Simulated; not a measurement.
Energy ranking of Na3LaO3 structures

All numbers below come from an electronic-structure code, DFT PBE, scalar-relativistic, plane waves, PAW. All cells share a 420 eV cutoff and Γ-centred k meshes spaced at most about 0.3 Å⁻¹ (2π included). No spin polarisation.

Formation energies are uncorrected and refer to the elements' standard structures at the same level (O₂ as a molecule).

Temperature and zero-point effects are left out. Only the structures computed here compete, so a lower one can exist. Kohn–Sham gaps at this level usually fall short of measured ones.

Invented guesses were relaxed alike, and ends that match in structure were merged. ΔE counts from the first row. Coordination counts O atoms around La and Na (those within 1.25 times the shortest such distance or 1.15 times the sum of covalent radii; a plus sign parts nearer from farther groups; a slash parts the counts of unlike sites).

```json
{"#": "1", "reached from": "random cell", "type and space group": "Pm-3m (No. 221)", "atoms": "7", "Å³/atom": "16.8", "coordination": "Na 4, La 6", "ΔE (meV/atom)": "0", "gap on mesh (eV)": "1.02"}
{"#": "2", "reached from": "a relaxed cell, shaken at random and relaxed again", "type and space group": "Imm2 (No. 44)", "atoms": "7", "Å³/atom": "17.5", "coordination": "Na 3/4/5, La 5", "ΔE (meV/atom)": "36", "gap on mesh (eV)": "1.28"}
{"#": "3", "reached from": "random cell", "type and space group": "I4mm (No. 107)", "atoms": "7", "Å³/atom": "17.9", "coordination": "Na 3/5, La 5", "ΔE (meV/atom)": "44", "gap on mesh (eV)": "1.03"}
{"#": "4", "reached from": "Si3P3Ir type (P1)", "type and space group": "P1 (No. 1)", "atoms": "7", "Å³/atom": "18.8", "coordination": "Na 3/3+1/4, La 4", "ΔE (meV/atom)": "88", "gap on mesh (eV)": "2.15"}
```

The lowest: Space group Pm-3m (No. 221), cubic, a = 4.897 Å. Na has 4 O at 2.45 Å, 4 La at 3.46 Å and 8 Na at 3.46 Å; La is surrounded by 6 O at 2.45 Å and 12 Na at 3.46 Å; O is surrounded by 2 La at 2.45 Å and 4 Na at 2.45 Å. Its energy over the elements is −2.023 eV/atom. Whether it is stable depends on the other phases of the system, which aren't compared here. An observed structure of this formula, if there is one, may be missing.

```
Na La O
1.0
     4.89718    0.00000    0.00000
     0.00000    4.89718    0.00000
     0.00000    0.00000    4.89718
Na La O
3 1 3
Direct
  0.00000 0.50000 0.00000
  0.00000 0.00000 0.50000
  0.50000 0.00000 0.00000
  0.50000 0.50000 0.50000
  0.50000 0.00000 0.50000
  0.50000 0.50000 0.00000
  0.00000 0.50000 0.50000
```

The second: Space group Imm2 (No. 44), orthorhombic, a = 4.406 Å, b = 4.906 Å, c = 11.304 Å. Around Na on its first site lie 4 O at 2.34–2.57 Å, 6 Na at 3.36–3.42 Å, 2 La at 3.41 Å, 2 Na at 3.95 Å and 2 La at 3.95 Å; Na on its second site has 3 O at 2.32–2.45 Å, 2 Na at 2.81 Å, 4 Na at 3.36 Å, 4 La at 3.60–3.73 Å and 4 O at 3.71 Å; around La lie 5 O at 2.28–2.46 Å, 10 Na at 3.41–3.73 Å and 2 Na at 3.95 Å; O on its first site has 4 Na at 2.31–2.57 Å and 2 La at 2.46 Å; 3 more sites not described. Counting O atoms around La and Na, the first has Na 4, La 6 and the second has Na 3/4/5, La 5. Cells relaxed within their symmetry can be saddle points. Some types were kept out of the candidates beforehand, so the set may lack a known form.
